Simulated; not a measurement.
## Mg$_{2}$C, one cell by several methods

```yaml
crystal:
  lattice:
    - [0.00000, 2.72995, 2.72995]
    - [2.72995, 0.00000, 2.72995]
    - [2.72995, 2.72995, 0.00000]
  atoms:
    - { symbol: C, position: [0.00000, 0.00000, 0.00000] }
    - { symbol: Mg, position: [0.25000, 0.25000, 0.25000] }
    - { symbol: Mg, position: [0.75000, 0.75000, 0.75000] }
```

Atoms are numbered in the order listed.

The structure comes from a relaxation in the same program, started in the fluorite type, and has space group Fm-3m. Whether it is a known phase or the ground state wasn't checked.

All numbers are computed: DFT, PBE, PAW with the program's default frozen-core files, scalar-relativistic; DFT, PBE, all-electron PAW with datasets made for the crystal, scalar-relativistic; DFT, PBE, all-electron LAPW, scalar-relativistic.

For PAW: a Γ-centred 10×10×10 k mesh, Fermi–Dirac smearing of 0.03 eV, cutoff 420 eV, no spin polarisation. The crystal-made all-electron datasets (AE datasets) take a cutoff of 220 eV at this cell. LAPW targets a basis error of 0.5 meV/atom. The runs share mesh, smearing and spin set-up. Plane-wave (PAW) pressures include the program's estimate of the Pulay term.

Stress and pressure are positive in compression.

Levels count from the top of the valence band.

```json
{"quantity": "pressure (GPa)", "PAW": "0.00", "AE datasets": "-0.02", "LAPW": "-0.02"}
{"quantity": "band gap (eV)", "PAW": "0.744", "AE datasets": "0.742", "LAPW": "0.742"}
{"quantity": "highest filled level at Γ (eV)", "PAW": "-0.001", "AE datasets": "-0.001", "LAPW": "-0.001"}
{"quantity": "lowest empty level at Γ (eV)", "PAW": "1.363", "AE datasets": "1.362", "LAPW": "1.362"}
{"quantity": "highest filled level at X (eV)", "PAW": "-1.511", "AE datasets": "-1.512", "LAPW": "-1.512"}
{"quantity": "lowest empty level at X (eV)", "PAW": "0.744", "AE datasets": "0.742", "LAPW": "0.742"}
{"quantity": "highest filled level at W (eV)", "PAW": "-2.395", "AE datasets": "-2.396", "LAPW": "-2.396"}
{"quantity": "lowest empty level at W (eV)", "PAW": "3.179", "AE datasets": "3.178", "LAPW": "3.178"}
```

Timing: 3 timed runs behind this (inputs of 3 atoms) needed 7.8 to 19 s of wall time each, on one thread (processor not recorded). The program was a development build.
